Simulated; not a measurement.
# TePdO: clamped-ion elastic tensor

Level of theory: DFT PBEsol, scalar-relativistic, plane waves, PAW. Settings: 420 eV plane-wave cutoff, Γ-centred 15×15×10 mesh, Fermi-Dirac smearing of 0.15 eV. No spin polarisation.

Relaxed structure:
```xyz
3
Lattice="3.5570 0.0000 0.0000 -1.7785 3.0805 0.0000 0.0000 0.0000 4.2702" Properties=species:S:1:pos:R:3 pbc="T T T"
Te    0.0000    2.0536    1.3941
Pd    0.0000    0.0000   -0.1594
O     1.7785    1.0268    3.0355
```

The cell was built by swapping an element in a database structure (itself possibly hypothetical) and relaxing; it need not be the stable form of this composition. In a metal, frequencies and elastic constants depend on the k mesh and the smearing, soft modes and shear constants most. Spin polarisation was left out, and a magnetic state may lie lower. Spin–orbit coupling is left out, which matters for heavy elements. A semilocal functional can close a gap that the real compound has.

Problem. Give the clamped-ion elastic constants (GPa, Voigt order xx yy zz yz xz xy, on the axes of the cell above).

Solution.
```
217.4 118.0 127.1 -47.4   0.0   0.0
118.0 217.4 127.1  47.4   0.0   0.0
127.1 127.1 172.9   0.0   0.0   0.0
-47.4  47.4   0.0  81.0   0.0   0.0
  0.0   0.0   0.0   0.0  81.0 -47.4
  0.0   0.0   0.0   0.0 -47.4  49.7
```

Time and hardware: the PBEsol elastic-constant run behind this (3 atoms in its input) needed 3.2 min of wall time on one thread (processor not recorded). The program was a development build.
